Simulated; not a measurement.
# TiTe (zincblende): equation of state

The task here is to estimate one member of a computed series from the others.

Method: DFT PBE, scalar-relativistic, plane waves, PAW.

## The structure to begin with

Symmetry: F-43m, No. 216, cubic system. The conventional cell has a = 6.379 Å, b = 6.379 Å, c = 6.379 Å, α = 90.00°, β = 90.00°, γ = 90.00°. Around Ti (site symmetry -43m) lie 4 Te at 2.76 Å. Around Te (site symmetry -43m) lie 4 Ti at 2.76 Å.

Coordinates:

```
CELL_PARAMETERS angstrom
0.00000 3.18929 3.18929
3.18929 0.00000 3.18929
3.18929 3.18929 0.00000
ATOMIC_POSITIONS crystal
Ti 0.00000 0.00000 0.00000
Te 0.25000 0.25000 0.25000
```

An earlier run at PBE left this cell at 32.440 Å³/atom and 0.00 GPa (10×10×10 mesh).

Volume factors to run: 0.980, 1.020, 0.960, 1.040, 1.070, 1.100, 0.945.

Set-up of the first run:

input.yaml reads:

```yaml
crystal:
  lattice:
    - [0.0, 3.1678800804, 3.1678800804]
    - [3.1678800804, 0.0, 3.1678800804]
    - [3.1678800804, 3.1678800804, 0.0]
  atoms:
    - { symbol: Ti, position: [0.0, 0.0, 0.0], spin: 1.69 }
    - { symbol: Te, position: [0.25, 0.25, 0.25] }
basis:
  ecutwfc: 420
  ecutrho_ratio: 4
kpoints:
  mp_grid: { grid: [10, 10, 10] }
hamiltonian:
  xc: pbe
scf:
  occupations: { method: gaussian, width: 0.05 }
output:
  forces: true
  stress: true
  eigenvalues: true
  populations: true
magnetization:
  spin_polarized: true
```

Started as:

```console
$ dft run input.yaml --threads 2 --pin off --max-ram 2662MiB --backend cpu --events-out ev --progress --plain --runs-dir out
```

Among the steps run: At 0.980 of the relaxed volume; Volume × 1.020; Volume × 0.960; At 1.040 of the relaxed volume; Scaling the volume by 1.070; Volume × 1.100; Scaling the volume by 0.945.

One table of the session follows, with a row left open; its other results are not shown here.

It belongs to the step «The fit». 

```
volume (Å³/atom)  energy (meV/atom)  pressure (GPa)  moment of atom 1 (μB)
          30.656              14.89            2.85                   1.50
          31.142               7.61            1.98                   1.51
          31.791                  ?               ?                      ?
          32.440               0.00            0.00                   1.54
          33.089               1.77           -0.84                   1.55
          33.738               6.73           -1.58                   1.57
          34.711              19.37           -2.54                   1.59
          35.684              37.37           -3.35                   1.61
```

Q: Estimate the row for volume (Å³/atom) = 31.791 from the others.

Worked estimate for «energy (meV/atom)». A straight line through the neighbours (31.142, 7.61) and (32.440, 0.00) gives 7.61 + (0.00 − 7.61) × (31.791 − 31.142) / (32.440 − 31.142) = 3.80; a parabola fitted to 4 rows on both sides gives 1.85.

**Answer.** energy (meV/atom): 1.80; pressure (GPa): 0.93; moment of atom 1 (μB): 1.52. In «energy (meV/atom)» the line misses by +2.00 and the parabola by +0.05.

Cost: 8 of the runs behind this (inputs of 2 atoms) needed 9.6 to 39 s of wall time each (median 11 s), on 2 threads of Arm Neoverse V1. The hosts were shared, so the times are rough. The program was a development build.
